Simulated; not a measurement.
Level of theory: DFT PBE, scalar-relativistic, plane waves, PAW. All cells share a 420 eV cutoff and Γ-centred k meshes spaced about 0.3 Å⁻¹ or finer (0.25 for metals, 2π included). No spin polarisation.

Temperature and zero-point effects are left out.

Compare these two cells of Nb3WC4, each relaxed at this level.

1.

```
CELL_PARAMETERS angstrom
4.45501 0.00000 0.00000
0.00000 4.45501 0.00000
0.00000 0.00000 4.45501
ATOMIC_POSITIONS crystal
Nb 0.50000 0.00000 0.50000
Nb 0.50000 0.50000 0.00000
Nb 0.00000 0.50000 0.50000
W 0.00000 0.00000 0.00000
C 0.50000 0.00000 0.00000
C 0.50000 0.50000 0.50000
C 0.00000 0.50000 0.00000
C 0.00000 0.00000 0.50000
```

2.

```
CELL_PARAMETERS angstrom
3.15394 0.00000 0.00000
0.00000 3.15394 0.00000
0.00000 0.00000 8.89485
ATOMIC_POSITIONS crystal
Nb 0.00000 0.00000 0.50000
Nb 0.50000 0.50000 0.75126
Nb 0.50000 0.50000 0.24874
W 0.00000 0.00000 0.00000
C 0.00000 0.00000 0.75291
C 0.00000 0.00000 0.24710
C 0.50000 0.50000 0.50000
C 0.50000 0.50000 0.00000
```

Question: Which placement of the atoms is lower in energy, and by how much?

Answer: They are level within the accuracy (4 meV/atom apart, with cell 2 the lower in these runs). The two share one framework of sites and differ in which element sits where. Cell 1 has Nb and W ordered on rock salt sites, space group Pm-3m (No. 221), 11.1 Å³/atom and no gap on its mesh; cell 2 has Nb and W ordered on rock salt sites, space group P4/mmm (No. 123), 11.1 Å³/atom and no gap. Counting C atoms around Nb and W (those within 1.25 times the shortest such distance or 1.15 times the sum of covalent radii), cell 1 and cell 2 both have Nb 6, W 6. In cell 1, around Nb lie 6 C at 2.23 Å, 4 W at 3.15 Å and 8 Nb at 3.15 Å; W has 6 C at 2.23 Å and 12 Nb at 3.15 Å; C on a site of symmetry 4/mmm is surrounded by 2 W at 2.23 Å and 4 Nb at 2.23 Å; 1 more site not described. In cell 2, Nb on a site of symmetry 4/mmm is surrounded by 6 C at 2.23–2.25 Å; W is surrounded by 6 C at 2.20–2.23 Å, 8 Nb at 3.14 Å and 4 W at 3.15 Å; around C on a site of symmetry 4mm lie 1 W at 2.20 Å and 5 Nb at 2.23–2.25 Å; 3 more sites not described. Both come from trial cells of a structure search, whose lowest cell (P6_3/mmc, 11.0 Å³/atom) lies 29 meV/atom below the lower of the two.

The k mesh leaves some 4 meV/atom of noise in the energy of each metallic cell. These runs have no spin–orbit coupling, which can matter for W. Trial moments fell under 0.15 μB along the way in Pm-3m and P4/mmm; another start might hold them. Cells relaxed within their symmetry can be saddle points.

Wall times, where recorded: PBE single point (2 runs, 8 atoms), 8.6 to 19 s each; PBE cell relaxation (3 runs, 8 to 16 atoms), 29 s to 2.2 min each. They ran on one thread of Arm Neoverse V2. Launch command: `dft run input.yaml --threads 1 --pin off --max-ram 2560MiB --backend cpu --events-out ev --progress --plain --runs-dir out`. This isn't a like-for-like benchmark. The hosts were shared with other jobs. The program was a development build.
